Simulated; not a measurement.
Computed with DFT PBE, scalar-relativistic, plane waves, PAW. All cells share a 420 eV cutoff and Γ-centred k meshes spaced at most about 0.3 Å⁻¹ (about 0.25 or finer for metals, 2π included). No spin polarisation.

Temperature and zero-point effects are left out.

Two forms of SiTe7 were relaxed alike.

A.

Space group R3m:H (No. 160). a = 8.795 Å, b = 8.795 Å, c = 11.530 Å, α = 90.00°, β = 90.00°, γ = 120.00°
```csv
atom,site,symmetry,x,y,z
Si,3a,3m,0.3333,0.6667,0.6442
Te,9b,.m,0.1538,0.3076,0.8529
Te,9b,.m,0.5007,0.4993,0.0129
Te,3a,3m,0.3333,0.6667,0.1785
```

B.

Space group P-3m1 (No. 164). a = 4.130 Å, b = 4.130 Å, c = 16.177 Å, α = 90.00°, β = 90.00°, γ = 120.00°
```
atom  site  symmetry       x       y       z
  Si    1a      -3m.  0.0000  0.0000  0.0000
  Te    2d       3m.  0.6667  0.3333  0.9042
  Te    2d       3m.  0.6667  0.3333  0.2437
  Te    2d       3m.  0.3333  0.6667  0.3692
  Te    1b      -3m.  0.0000  0.0000  0.5000
```

Question: Which is lower in energy, and by how much?

Answer: They are level within the accuracy (4 meV/atom apart, with A the lower in these runs). A has space group R3m (No. 160), 32.2 Å³/atom and no gap on its mesh; B has space group P-3m1 (No. 164), 29.9 Å³/atom and no gap. Counting Te atoms around Si (those within 1.25 times the shortest such distance or 1.15 times the sum of covalent radii, 1.27 where that leaves under three), A has Si 3 and B has Si 6. Even the lower one lies +0.12 eV/atom against the reference forms of the elements (uncorrected), so neither is stable at this level. In A, around Si lie 3 Te at 2.75 Å; Te on a site of symmetry m has 1 Si at 2.75 Å and 4 Te at 3.15–3.23 Å; Te on a second site of symmetry m has 6 Te at 3.15–3.23 Å; 1 more site not described. In B, Si is surrounded by 6 Te at 2.84 Å; around Te on a site of symmetry 3m lie 3 Si at 2.84 Å and 3 Te at 3.38 Å; Te on a second site of symmetry 3m is surrounded by 3 Te at 3.13 Å and 3 Te at 3.38 Å; 2 more sites not described. Both come from invented guesses.

The k mesh leaves some 4 meV/atom of noise in the energy of each metallic cell. These runs have no spin–orbit coupling, which can matter for Te. Cells relaxed within their symmetry can be saddle points.
